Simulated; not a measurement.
## NaSrGeTeO6, a cell with a point defect

```xyz
10
Lattice="2.8022 4.5934 -0.1025 -2.6669 4.5152 0.0351 -0.1468 -0.0415 5.7450" Properties=species:S:1:pos:R:3 pbc="T T T"
Sr    2.4871    4.7038    5.5201
O    -0.6853    4.6972    1.5925
O     1.7195    6.1389    1.6625
O    -0.9372    7.2728    1.8879
O     0.9038    7.3098    3.7616
O     0.6070    4.5338    4.0234
O    -1.6332    6.1290    3.9809
Ge    0.0306    6.0160    2.9343
Te   -0.1588    2.8319    2.8258
Na   -0.0835    8.6385    2.6871
```

Single point with PBE, no spin polarisation. Cutoff 420 eV, PAW datasets, 4×4×3 (shifted by 0.5, 0, 0.5 steps) k mesh, fermi-dirac filling (width 0.1 eV). The cell carries a charge of +1 e on a uniform background.

**Question.** What do density and ELF say about some of the short contacts?

**Answer.** O–Ge at 1.77 Å: least valence density 1.03 e/Å³ and ELF 0.45 there. O–Na at 1.80 Å: least valence density 0.57 e/Å³ and ELF 0.08 there. O–Te at 1.91 Å: least valence density 1.00 e/Å³ and ELF 0.45 there. These are pseudo-fields; inside the PAW spheres they differ from the all-electron ones.

**Question.** Which orbitals make up the band edges?

**Answer.** Within 0.7 eV of the edges, the states project mainly on O p (97 %) below the gap and on O p (69 %) and Te s (23 %) above it.

**Question.** Which element gives electrons and which takes them?

**Answer.** Bader charges in e: Na +0.83, Sr +1.72, Ge +2.37, Te +2.77, O -1.17 to -1.00. In the mean Te gives up most and O takes most.

**Question.** Which atom feels the largest force, and which way?

**Answer.** The largest is on Na10: 5.86 eV/Å, components (1.37, 5.63, 0.86). It makes 155° with the line to a nearest neighbour, O4 at 1.80 Å, pointing away from it.

**Question.** Is there a gap, and of what kind?

**Answer.** The gap on the k mesh is 1.41 eV; the mesh may miss the band edges, so the true gap of this level can be smaller.

Origin: a cell with a point defect, so it need not be a known compound. Caveats: an odd or shifted mesh can miss the band edges, so this level's true gap may be smaller; no spin-orbit coupling, which can shift this gap by tenths of an eV; atoms or cell far from equilibrium; charged cell with a uniform background.

The run behind this (10 atoms in its input) took 55 s (wall time) on 2 threads (processor not recorded). The program was a development build.
